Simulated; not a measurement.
All numbers below come from DFT PBE, scalar-relativistic, plane waves, PAW. Settings: cutoff 420 eV, Γ-centred meshes spaced at most about 0.3 Å⁻¹, and about 0.25 Å⁻¹ or finer for metals (2π included), Gaussian smearing. Spin is collinear in cells that carry moments; the others ran without spin or lost their moments.

All energies are static (0 K, no zero-point motion).

Question: Order these relaxed structures of TiAsSe₃ by energy, lowest first, with the energy over the lowest of them.
A.
(parallel moments up to 1.8 μB, with smaller opposite ones on Se)
Space group Pm-3m (No. 221). a = 4.984 Å, b = 4.984 Å, c = 4.984 Å, α = 90.00°, β = 90.00°, γ = 90.00°
```json
{"atom": "Ti", "site": "1a", "symmetry": "m-3m", "x": "0.0000", "y": "0.0000", "z": "0.0000"}
{"atom": "As", "site": "1b", "symmetry": "m-3m", "x": "0.5000", "y": "0.5000", "z": "0.5000"}
{"atom": "Se", "site": "3c", "symmetry": "4/mm.m", "x": "0.5000", "y": "0.0000", "z": "0.5000"}
```

B.
(no moments)
Space group R32:H (No. 155). a = 6.650 Å, b = 6.650 Å, c = 10.543 Å, α = 90.00°, β = 90.00°, γ = 120.00°
```
atom  site  symmetry       x       y       z
  Ti    3a        32  0.0000  0.0000  0.0000
  As    3b        32  0.3333  0.6667  0.1667
  Se    9d        .2  0.0000  0.6407  0.0000
```

Answer: B (0 meV/atom), A (473 meV/atom). Forms: B R32; A cubic perovskite type, Pm-3m. Counting As or Se atoms around Ti (for each partner element, those within 1.25 times its shortest distance or 1.15 times the sum of covalent radii, where it is the nearest in units of that sum or under 1.3; the shortest distance is added where it exceeds 1.18 times the sum of covalent radii): B has Ti 3; A has Ti 12 from 3.5 Å. Both come from invented guesses.

In R32 an odd number of electrons in the primitive cell allows no gap without spin; a larger cell or a magnetic state could open one. Another magnetic order may lie lower. Cells relaxed within their symmetry can be saddle points. Some structure types and database cells were kept out of the candidates from the start, so a known form may be missing.
